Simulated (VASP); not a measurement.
# Ta2N3 (Ia-3) in VASP: settings compared, part 2 of 4

VASP 6.6.1.

**3. Relaxation of cell and atoms, PBE+D3(BJ)**

This run uses another cell than the first one, of 11.87 Å³/atom, 1.006 times its volume.

INCAR

```
PREC = Accurate
ENCUT = 600
EDIFF = 1E-6
ISMEAR = 0
SIGMA = 0.03
LREAL = Auto
LASPH = T
NELM = 80
ALGO = Normal
ISIF = 3
LWAVE = F
LCHARG = F
GGA = PE
IVDW = 12
IBRION = 2
NSW = 90
EDIFFG = -0.01
KPAR = 8
```

KPOINTS

```
Automatic mesh
0
Gamma
  4 4 4
```

POSCAR

```
Ta2N3
1.0
   -4.9150000000      4.9150000000      4.9150000000
    4.9150000000     -4.9150000000      4.9150000000
    4.9150000000      4.9150000000     -4.9150000000
Ta N
16 24
Direct
    0.2500000000      0.2320000000      0.9820000000
    0.7500000000      0.2680000000      0.5180000000
    0.9820000000      0.2500000000      0.2320000000
    0.5180000000      0.7500000000      0.2680000000
    0.2320000000      0.9820000000      0.2500000000
    0.2680000000      0.5180000000      0.7500000000
    0.7500000000      0.7680000000      0.0180000000
    0.2500000000      0.7320000000      0.4820000000
    0.0180000000      0.7500000000      0.7680000000
    0.4820000000      0.2500000000      0.7320000000
    0.7680000000      0.0180000000      0.7500000000
    0.7320000000      0.4820000000      0.2500000000
    0.5000000000      0.5000000000      0.5000000000
    0.5000000000      0.0000000000      0.0000000000
    0.0000000000      0.5000000000      0.0000000000
    0.0000000000      0.0000000000      0.5000000000
    0.5250000000      0.7650000000      0.5300000000
    0.7350000000      0.9950000000      0.9700000000
    0.9750000000      0.5050000000      0.2400000000
    0.7650000000      0.7350000000      0.2600000000
    0.5300000000      0.5250000000      0.7650000000
    0.9700000000      0.7350000000      0.9950000000
    0.2400000000      0.9750000000      0.5050000000
    0.2600000000      0.7650000000      0.7350000000
    0.7650000000      0.5300000000      0.5250000000
    0.9950000000      0.9700000000      0.7350000000
    0.5050000000      0.2400000000      0.9750000000
    0.7350000000      0.2600000000      0.7650000000
    0.4750000000      0.2350000000      0.4700000000
    0.2650000000      0.0050000000      0.0300000000
    0.0250000000      0.4950000000      0.7600000000
    0.2350000000      0.2650000000      0.7400000000
    0.4700000000      0.4750000000      0.2350000000
    0.0300000000      0.2650000000      0.0050000000
    0.7600000000      0.0250000000      0.4950000000
    0.7400000000      0.2350000000      0.2650000000
    0.2350000000      0.4700000000      0.4750000000
    0.0050000000      0.0300000000      0.2650000000
    0.4950000000      0.7600000000      0.0250000000
    0.2650000000      0.7400000000      0.2350000000
```

Potentials or basis: VASP PAW PBE potentials, release 64 (Ta_pv, N).

Started as:

```console
$ cat potpaw_PBE.64/Ta_pv/POTCAR potpaw_PBE.64/N/POTCAR > POTCAR
$ mpirun -np 8 vasp_std > vasp.out
```

OUTCAR:

```text
PREC = Accurate
   ENCUT = 600
   EDIFF = 1E-6
   ISMEAR = 0
   LREAL = Auto
   LASPH = T
   NELM = 80
   ISIF = 3
   GGA = PE
   IVDW = 12
   IBRION = 2
   NSW = 90
   EDIFFG = -0.01
 IVDW          = 12

 ion  position               nearest neighbor table
   1  0.250  0.232  0.982-  33 2.05  34 2.05  30 2.14  32 2.14  27 2.17  26 2.17  14 3.35  16 3.35
                            10 3.36  12 3.36   9 3.36  11 3.36  15 3.60  13 3.60   3 3.61   5 3.61
   2  0.750  0.268  0.518-  36 2.05  35 2.05  29 2.14  31 2.14  25 2.17  28 2.17  13 3.35  15 3.35
                            12 3.36  10 3.36  11 3.36   9 3.36  16 3.60  14 3.60   6 3.61   3 3.61
   3  0.982  0.250  0.232-  37 2.05  38 2.05  34 2.14  36 2.14  18 2.17  19 2.17  14 3.35  15 3.35
                             7 3.36   8 3.36  11 3.36  12 3.36  13 3.60  16 3.60   5 3.61   2 3.61
   4  0.518  0.750  0.268-  40 2.05  39 2.05  33 2.14  35 2.14  17 2.17  20 2.17  13 3.35  16 3.35
                             7 3.36   8 3.36  11 3.36  12 3.36  15 3.60  14 3.60   5 3.61   6 3.61
   5  0.232  0.982  0.250-  30 2.05  29 2.05  38 2.14  40 2.14  22 2.17  23 2.17  15 3.35  16 3.35
                             8 3.36  10 3.36   7 3.36   9 3.36  13 3.60  14 3.60   4 3.61   3 3.61
   6  0.268  0.518  0.750-  32 2.05  31 2.05  37 2.14  39 2.14  21 2.17  24 2.17  13 3.35  14 3.35
                             8 3.36  10 3.36   7 3.36   9 3.36  16 3.60  15 3.60   2 3.61   3 3.61
   7  0.750  0.768  0.018-  21 2.05  22 2.05  18 2.14  20 2.14  39 2.17  38 2.17  14 3.35  16 3.35
                             4 3.36   6 3.36   3 3.36   5 3.36  15 3.60  13 3.60  11 3.61  12 3.61
   8  0.250  0.732  0.482-  24 2.05  23 2.05  17 2.14  19 2.14  37 2.17  40 2.17  13 3.35  15 3.35
                             6 3.36   4 3.36   5 3.36   3 3.36  14 3.60  16 3.60  12 3.61  11 3.61
   9  0.018  0.750  0.768-  25 2.05  26 2.05  22 2.14  24 2.14  30 2.17  31 2.17  14 3.35  15 3.35
[... 37 lines left out ...]
  39  0.495  0.760  0.025-   4 2.05  14 2.11   6 2.14   7 2.17
  40  0.265  0.740  0.235-   4 2.05  15 2.11   5 2.14   8 2.17

  LATTYP: Found a body centered cubic cell.
 ALAT       =     9.8300000000

  Lattice vectors:

 A1 = (  -4.9150000000,   4.9150000000,   4.9150000000)
 A2 = (   4.9150000000,  -4.9150000000,   4.9150000000)
 A3 = (   4.9150000000,   4.9150000000,  -4.9150000000)

Analysis of symmetry for initial positions (statically):
=====================================================================
 Subroutine PRICEL returns:
 Original cell was already a primitive cell.

 Routine SETGRP: Setting up the symmetry group for a
 body centered cubic supercell.

 Subroutine GETGRP returns: Found 24 space group operations
 (whereof  6 operations were pure point group operations)
 out of a pool of 48 trial point group operations.

The static configuration has the point symmetry S_6 .
 The point group associated with its full space group is T_h .

Analysis of symmetry for dynamics (positions and initial velocities):
=====================================================================
 Subroutine PRICEL returns:
 Original cell was already a primitive cell.

 Routine SETGRP: Setting up the symmetry group for a
 body centered cubic supercell.

 Subroutine GETGRP returns: Found 24 space group operations
 (whereof  6 operations were pure point group operations)
 out of a pool of 48 trial point group operations.

The dynamic configuration has the point symmetry S_6 .
 The point group associated with its full space group is T_h .

 Subroutine INISYM returns: Found 24 space group operations
 (whereof  6 operations are pure point group operations),
 and found     1 'primitive' translations

----------------------------------------------------------------------------------------

                                     Primitive cell

  volume of cell :     474.9310

  direct lattice vectors                    reciprocal lattice vectors
    -4.915000000  4.915000000  4.915000000     0.000000000  0.101729400  0.101729400
     4.915000000 -4.915000000  4.915000000     0.101729400  0.000000000  0.101729400
     4.915000000  4.915000000 -4.915000000     0.101729400  0.101729400  0.000000000

  length of vectors
     8.513029719  8.513029719  8.513029719     0.143867097  0.143867097  0.143867097

[... 127 lines left out ...]
   NGX,Y,Z   is equivalent  to a cutoff of  13.67, 13.67, 13.67 a.u.
   NGXF,Y,Z  is equivalent  to a cutoff of  27.34, 27.34, 27.34 a.u.
 SYSTEM =  unknown system
   PREC   = accura    normal or accurate (medium, high low for compatibility)
   ISTART =      0    job   : 0-new  1-cont  2-samecut
   ICHARG =      2    charge: 1-file 2-atom 10-const
   ISPIN  =      1    spin polarized calculation?
   LNONCOLLINEAR =      F non collinear calculations
   LSORBIT =      F    spin-orbit coupling
   LASPH  =      T    aspherical Exc in radial PAW
   ENCUT  =  600.0 eV  44.10 Ry    6.64 a.u.  17.00 17.00 17.00*2*pi/ulx,y,z
   NELM   =     80;   NELMIN=  2; NELMDL= -5     # of ELM steps
   EDIFF  = 0.1E-05   stopping-criterion for ELM
   LREAL  =      T    real-space projection
   EDIFFG = -.1E-01   stopping-criterion for IOM
   NSW    =     90    number of steps for IOM
   IBRION =      2    ionic relax: 0-MD 1-quasi-New 2-CG
   NFREE  =      1    steps in history (QN), initial steepest desc. (CG)
   ISIF   =      3    stress and relaxation
   ISYM   =      2    0-nonsym 1-usesym 2-fastsym
   POTIM  = 0.5000    time-step for ionic-motion
   TEBEG  =    0.0;   TEEND  =   0.0 temperature during run
   PSTRESS=    0.0 pullay stress
   NELECT =     296.0000    total number of electrons
   NUPDOWN=      -1.0000    fix difference up-down
   EMIN   =  10.00;   EMAX   =-10.00  energy-range for DOS
   EFERMI =   0.00;   METHOD = LEGACY
   ISMEAR =     0;   SIGMA  =   0.03  broadening in eV -4-tet -1-fermi 0-gaus
   EFERMI_NEDOS =   21; number of points for ismear=-14 and -15
   IALGO  =     38    algorithm
   IMIX   =      4    mixing-type and parameters
     AMIX     =   0.40;   BMIX     =  1.00
     AMIX_MAG =   1.60;   BMIX_MAG =  1.00
  volume/ion in A,a.u.               =      11.87        80.12
  Fermi-wavevector in a.u.,A,eV,Ry     =   1.398391  2.642575 26.606148  1.955497
  Thomas-Fermi vector in A             =   2.521553
   LORBIT       =      0    0 simple, 1 ext, 2 COOP (PROOUT), +10 PAW based schemes
   GGA     = PE    functional components
   LHFCALC =     F    Hartree Fock is set to
   AEXX    =    0.0000 exact exchange contribution
   IVDW    =    12    specifies the selected vdW correction
   LEPSILON=     F    determine dielectric tensor
   LRPA    =     F    only Hartree local field effects (RPA)
 conjugate gradient relaxation of ions
 non-spin polarized calculation
 Gauss-broadening in eV      SIGMA  =   0.03
  energy-cutoff  :      600.00
  volume of cell :      474.93
 maximum number of plane-waves:     15908
 NGX is ok and might be reduce to    70
   NGX = 33   NGY = 33   NGZ = 33

--------------------------------------- Ionic step        1  -------------------------------------------

 number of electron     296.0000003 magnetization

 Free energy of the ion-electron system (eV)
  ---------------------------------------------------
  ext. energy  EPLUGINS =         0.00000000
  ---------------------------------------------------
  free energy    TOTEN  =      -422.75017375 eV

  energy without entropy =     -422.73977308  energy(sigma->0) =     -422.74497341

------------------------ aborting loop because EDIFF is reached ----------------------------------------

 Edisp (eV)  -13.37763

 E8    (eV) :    -5.9041
[... 219 lines left out ...]
  FREE ENERGIE OF THE ION-ELECTRON SYSTEM (eV)
  ---------------------------------------------------
  free  energy   TOTEN  =      -440.2195053299 eV

  energy  without entropy=     -440.2113464672  energy(sigma->0) =     -440.21542590

[... ionic steps 4 to 21 ...]

--------------------------------------- Ionic step       22  -------------------------------------------

 number of electron     295.9999995 magnetization

------------------------ aborting loop because EDIFF is reached ----------------------------------------
[... 151 lines left out ...]
--------------------------------------- Ionic step       24  -------------------------------------------

 number of electron     295.9999995 magnetization

 Free energy of the ion-electron system (eV)
  ---------------------------------------------------
  ext. energy  EPLUGINS =         0.00000000
  ---------------------------------------------------
  free energy    TOTEN  =      -427.60542593 eV

  energy without entropy =     -427.59314030  energy(sigma->0) =     -427.59928312

 E-fermi :   7.1463     XC(G=0): -12.1315

 val. band max:        7.1459159304   @ k =   0.2500   0.0000   0.0000
 cond. band min:       7.1530322443   @ k =  -0.2500   0.2500   0.2500
 fundamental gap:      0.0071163139
 Fermi energy:         7.1462637223

 k-point     1 :       0.0000    0.0000    0.0000
  band No.  band energies     occupation
      1     -29.3917      2.00000
      2     -29.3917      2.00000
      3     -29.3917      2.00000
      4     -29.3247      2.00000
      5     -29.3247      2.00000
      6     -29.3247      2.00000
[... 1293 lines left out ...]
    159       7.9307      0.00000
    160       7.9307      0.00000
 [bands above 160 left out]

------------------------ aborting loop because EDIFF is reached ----------------------------------------

 Edisp (eV)  -13.72246

 E8    (eV) :    -6.0604
[... 63 lines left out ...]
  FREE ENERGIE OF THE ION-ELECTRON SYSTEM (eV)
  ---------------------------------------------------
  free  energy   TOTEN  =      -441.3278833989 eV

  energy  without entropy=     -441.3155977628  energy(sigma->0) =     -441.32174058

 reached required accuracy - stopping structural energy minimisation
```

Wall time 1.8 h (8 MPI ranks of Intel Xeon Platinum 8488C (Sapphire Rapids), shared host); peak memory 1.1 GiB.

What came out:

```
Free energy                            : -441.3279 eV
Relaxed volume                         : 11.60 Å³/atom
Relaxed cell                           : a = 8.447 Å, b = 8.447 Å, c = 8.447 Å, α = 109.47°, β = 109.47°, γ = 109.47°
Space group after relaxing (to 0.05 Å) : Ia-3 (No. 206)
Energy gained by relaxing              : 130.0 meV/atom
Ionic steps                            : 24
Pressure after relaxing                : 0.0 GPa
Largest force after relaxing           : 0.005 eV/Å
Band gap on the k mesh                 : none (metal or under the smearing width)
Dispersion energy per atom             : -0.343 eV
```

Forces in eV/Å, atoms in the order of the input:
```
Ta  -0.001  0.000  0.000
Ta   0.001  0.000  0.000
Ta   0.000 -0.001  0.000
Ta   0.000  0.001  0.000
Ta   0.000  0.000 -0.001
Ta   0.000  0.000  0.001
Ta   0.001  0.000  0.000
Ta  -0.001  0.000  0.000
Ta   0.000  0.001  0.000
Ta   0.000 -0.001  0.000
Ta   0.000  0.000  0.001
Ta   0.000  0.000 -0.001
Ta   0.000  0.000  0.000
Ta   0.000  0.000  0.000
Ta   0.000  0.000  0.000
Ta   0.000  0.000  0.000
N    0.004  0.003  0.001
N   -0.004 -0.003  0.001
N    0.004 -0.003 -0.001
N   -0.004  0.003 -0.001
N    0.001  0.004  0.003
N    0.001 -0.004 -0.003
N   -0.001  0.004 -0.003
N   -0.001 -0.004  0.003
N    0.003  0.001  0.004
N   -0.003  0.001 -0.004
N   -0.003 -0.001  0.004
N    0.003 -0.001 -0.004
N   -0.004 -0.003 -0.001
N    0.004  0.003 -0.001
N   -0.004  0.003  0.001
N    0.004 -0.003  0.001
N   -0.001 -0.004 -0.003
N   -0.001  0.004  0.003
N    0.001 -0.004  0.003
N    0.001  0.004 -0.003
N   -0.003 -0.001 -0.004
N    0.003 -0.001  0.004
N    0.003  0.001 -0.004
N   -0.003  0.001  0.004
```

Step by step:
| step | energy change (eV) | largest force (eV/Å) | pressure (GPa) | volume (Å³) |
| --- | --- | --- | --- | --- |
| 1 | 0.0000 | 1.6427 | -3.06 | 474.93 |
| 2 | -3.6563 | 0.9292 | 5.10 | 459.49 |
| 3 | -4.0917 | 0.7734 | 9.46 | 452.79 |
| 4 | -3.5761 | 0.8155 | -12.45 | 487.16 |
| 5 | -4.7559 | 0.5943 | -0.75 | 467.15 |
| 6 | -4.9651 | 0.3868 | -0.92 | 466.44 |
| 7 | -4.9659 | 0.4270 | -0.91 | 466.39 |
| 8 | -5.0602 | 0.3435 | 1.50 | 462.17 |
| 9 | -5.0701 | 0.2988 | 2.62 | 460.28 |
| 10 | -5.1248 | 0.1966 | 1.73 | 461.50 |
| 11 | -5.1674 | 0.2283 | 0.04 | 463.94 |
| 12 | -5.1846 | 0.1450 | -0.20 | 464.30 |
| 13 | -5.1962 | 0.0455 | -0.59 | 464.90 |
| 14 | -5.1985 | 0.0327 | 0.21 | 463.66 |
| 15 | -5.1986 | 0.0351 | 0.07 | 463.88 |
| 16 | -5.1990 | 0.0188 | 0.06 | 463.91 |
| 17 | -5.1993 | 0.0204 | 0.05 | 463.94 |
| 18 | -5.1995 | 0.0154 | -0.04 | 464.08 |
| 19 | -5.1996 | 0.0093 | -0.17 | 464.27 |
| 20 | -5.1998 | 0.0069 | -0.14 | 464.22 |
| 21 | -5.2000 | 0.0131 | -0.04 | 464.05 |
| 22 | -5.2000 | 0.0145 | -0.02 | 464.01 |
| 23 | -5.2000 | 0.0103 | 0.00 | 463.97 |
| 24 | -5.2001 | 0.0051 | 0.05 | 463.89 |

Final structure:
```yaml
crystal:
  lattice:
    - [-4.87663, 4.87663, 4.87663]
    - [4.87663, -4.87663, 4.87663]
    - [4.87663, 4.87663, -4.87663]
  atoms:
    - { symbol: Ta, position: [0.25000, 0.21095, 0.96095] }
    - { symbol: Ta, position: [0.75000, 0.28905, 0.53905] }
    - { symbol: Ta, position: [0.96095, 0.25000, 0.21095] }
    - { symbol: Ta, position: [0.53905, 0.75000, 0.28905] }
    - { symbol: Ta, position: [0.21095, 0.96095, 0.25000] }
    - { symbol: Ta, position: [0.28905, 0.53905, 0.75000] }
    - { symbol: Ta, position: [0.75000, 0.78905, 0.03905] }
    - { symbol: Ta, position: [0.25000, 0.71095, 0.46095] }
    - { symbol: Ta, position: [0.03905, 0.75000, 0.78905] }
    - { symbol: Ta, position: [0.46095, 0.25000, 0.71095] }
    - { symbol: Ta, position: [0.78905, 0.03905, 0.75000] }
    - { symbol: Ta, position: [0.71095, 0.46095, 0.25000] }
    - { symbol: Ta, position: [0.50000, 0.50000, 0.50000] }
    - { symbol: Ta, position: [0.50000, 0.00000, 0.00000] }
    - { symbol: Ta, position: [0.00000, 0.50000, 0.00000] }
    - { symbol: Ta, position: [0.00000, 0.00000, 0.50000] }
    - { symbol: N, position: [0.53451, 0.77671, 0.55189] }
    - { symbol: N, position: [0.72482, 0.98262, 0.94811] }
    - { symbol: N, position: [0.96549, 0.51738, 0.24220] }
    - { symbol: N, position: [0.77518, 0.72329, 0.25780] }
    - { symbol: N, position: [0.55189, 0.53451, 0.77671] }
    - { symbol: N, position: [0.94811, 0.72482, 0.98262] }
    - { symbol: N, position: [0.24220, 0.96549, 0.51738] }
    - { symbol: N, position: [0.25780, 0.77518, 0.72329] }
    - { symbol: N, position: [0.77671, 0.55189, 0.53451] }
    - { symbol: N, position: [0.98262, 0.94811, 0.72482] }
    - { symbol: N, position: [0.51738, 0.24220, 0.96549] }
    - { symbol: N, position: [0.72329, 0.25780, 0.77518] }
    - { symbol: N, position: [0.46549, 0.22329, 0.44811] }
    - { symbol: N, position: [0.27518, 0.01738, 0.05189] }
    - { symbol: N, position: [0.03451, 0.48262, 0.75780] }
    - { symbol: N, position: [0.22482, 0.27671, 0.74220] }
    - { symbol: N, position: [0.44811, 0.46549, 0.22329] }
    - { symbol: N, position: [0.05189, 0.27518, 0.01738] }
    - { symbol: N, position: [0.75780, 0.03451, 0.48262] }
    - { symbol: N, position: [0.74220, 0.22482, 0.27671] }
    - { symbol: N, position: [0.22329, 0.44811, 0.46549] }
    - { symbol: N, position: [0.01738, 0.05189, 0.27518] }
    - { symbol: N, position: [0.48262, 0.75780, 0.03451] }
    - { symbol: N, position: [0.27671, 0.74220, 0.22482] }
```

Levels at points of the mesh, in eV from the Fermi level:
```
           k point  band 145  band 146  band 147  band 148  band 149  band 150  band 151  band 152
(0.00, 0.00, 0.00)     -1.55     -0.47     -0.47     -0.47     -0.07     -0.07      0.13      0.36
(0.50, 0.00, 0.00)     -0.40     -0.40     -0.12     -0.12      0.18      0.18      0.37      0.37
(0.50, 0.50, 0.50)     -0.31     -0.15     -0.15     -0.15     -0.06      0.02      0.02      0.02
```

Caveat: pairwise dispersion overbinds metals, which lowers pressure and volume. Spin-orbit coupling is left out, which matters for the levels of Ta.

(Part 2 of 4 ends here.)
